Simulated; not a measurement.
## 17O NMR of the central transition in SnO2

Cell: a diffraction structure from the COD whose atoms were relaxed with PBE, the cell held.

Space group P4_2/mnm (No. 136); a = 4.7380, c = 3.1865 Å.

```
site  Wyckoff  site symmetry       x       y       z
  Sn       2a           m.mm  0.0000  0.0000  0.0000
   O       4f           m.2m  0.3054  0.3054  0.0000
```

One atom of each set is listed.

Method: Kohn–Sham DFT, r2SCAN, plane waves and PAW, scalar-relativistic, 500 eV cutoff, Γ-centred 7×7×9 k-points, Fermi–Dirac smearing 0.02 eV.

17O has I = 5/2 and Q = -25.58 mb (Pyykkö 2018); at 23.5 T its Larmor frequency is ν₀ = 135.7 MHz. Only the quadrupole interaction is simulated: positions count from each site's isotropic chemical shift, and J coupling is left out, as are shift anisotropy and dipolar coupling, which fast spinning averages.

Task: Simulate the second-order pattern (fast magic-angle spinning, Gaussian broadening 0.1 kHz) of site O (3 Sn at 2.05–2.06 Å).

Result: The calculation gives C_Q = 6.38 MHz and η = 0.12, so ν_Q = 0.957 MHz and the centre of gravity lies at -13.3 ppm (-1.81 kHz).

```csv
offset (kHz),height
-4.678,0
-4.487,4
-4.295,6
-4.104,6
-3.912,7
-3.720,7
-3.529,7
-3.337,8
-3.146,8
-2.954,35
-2.762,78
-2.571,71
-2.379,53
-2.188,48
-1.996,46
-1.804,45
-1.613,47
-1.421,49
-1.230,55
-1.038,66
-0.846,100
-0.655,79
-0.463,23
-0.272,0
```

At O V_zz stands upright on the plane through its three neighbours (within 1°).

Without spin–orbit coupling (the program notes it for Sn) the gradients can shift by some per cent, and by up to a factor of two, as the program warns.

Run time: the run behind this (6 atoms in its input) took 17 s of wall time on one thread of Intel Xeon 6975P-C (Granite Rapids), with a peak memory of 0.57 GiB. The command was `dft run input.yaml --threads 1 --pin off --max-ram 3072MiB --backend cpu --events-out ev --progress --plain --runs-dir out`. The host was shared, so the time is rough. The program was a development build.
